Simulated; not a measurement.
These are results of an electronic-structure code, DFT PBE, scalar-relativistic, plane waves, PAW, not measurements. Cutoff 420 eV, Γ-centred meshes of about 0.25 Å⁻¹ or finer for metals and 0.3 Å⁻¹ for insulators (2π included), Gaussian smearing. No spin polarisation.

All energies are static (0 K, no zero-point motion).

Two forms of InGaSeS₄ were relaxed alike.

A.

```cif
data_structure
_symmetry_space_group_name_H-M 'I-4'
_symmetry_Int_Tables_number 82
_cell_length_a 6.5762
_cell_length_b 6.5762
_cell_length_c 8.2299
_cell_angle_alpha 90.000
_cell_angle_beta 90.000
_cell_angle_gamma 90.000
_cell_volume 355.92
loop_
_atom_site_label
_atom_site_type_symbol
_atom_site_symmetry_multiplicity
_atom_site_Wyckoff_symbol
_atom_site_fract_x
_atom_site_fract_y
_atom_site_fract_z
_atom_site_occupancy
In1 In 2 b 0.00000 0.00000 0.50000 1
Ga1 Ga 2 c 0.00000 0.50000 0.25000 1
Se1 Se 2 a 0.00000 0.00000 0.00000 1
S1 S 8 g 0.22339 0.27918 0.12377 1
```

B.

```cif
data_structure
_symmetry_space_group_name_H-M 'I-4'
_symmetry_Int_Tables_number 82
_cell_length_a 6.2014
_cell_length_b 6.2014
_cell_length_c 9.2517
_cell_angle_alpha 90.000
_cell_angle_beta 90.000
_cell_angle_gamma 90.000
_cell_volume 355.80
loop_
_atom_site_label
_atom_site_type_symbol
_atom_site_symmetry_multiplicity
_atom_site_Wyckoff_symbol
_atom_site_fract_x
_atom_site_fract_y
_atom_site_fract_z
_atom_site_occupancy
In1 In 2 c 0.00000 0.50000 0.25000 1
Ga1 Ga 2 a 0.00000 0.00000 0.00000 1
Se1 Se 2 b 0.50000 0.50000 0.00000 1
S1 S 8 g 0.23207 0.23131 0.11968 1
```

Question: Which placement of the atoms is lower in energy, and by how much?

Answer: B is lower, by 4 meV/atom. The two share one framework of sites and differ in which element sits where. A has space group I-4 (No. 82), 25.4 Å³/atom and a gap of 0.33 eV on its mesh; B has space group I-4 (No. 82), 25.4 Å³/atom and a gap of 0.51 eV. Counting S or Se atoms around Ga and In (for each partner element, those within 1.25 times its shortest distance or 1.15 times the sum of covalent radii, where it is the nearest in units of that sum or under 1.3), A and B both have In 4, Ga 4. In A, In is surrounded by 4 S at 2.54 Å; Ga is surrounded by 4 S at 2.31 Å; around Se lie 4 S at 2.56 Å; S has 1 Ga at 2.31 Å, 1 In at 2.54 Å and 1 Se at 2.56 Å. In B, In has 4 S at 2.51 Å; around Ga lie 4 S at 2.31 Å; Se is surrounded by 4 S at 2.60 Å; S has 1 Ga at 2.31 Å, 1 In at 2.51 Å and 1 Se at 2.60 Å. Both come from trial cells of a structure search, whose lowest cell (P1, 28.9 Å³/atom) lies 199 meV/atom below the lower of the two.

Kohn–Sham gaps at this level usually fall short of measured ones. Small gaps are read on the mesh alone, and bands can cross between its points. Cells relaxed within their symmetry can be saddle points.

Timing: 3 of the runs behind this (PBE cell relaxation; inputs of 7 to 14 atoms) took 3.4 to 7.4 min of wall time each, on 1 to 4 threads of Arm Neoverse V1. Launch command of the longest: `dft run input.yaml --threads 1 --pin off --max-ram 2560MiB --backend cpu --events-out ev --progress --plain --runs-dir out`. The hosts were shared, so the times are rough. The program was a development build.
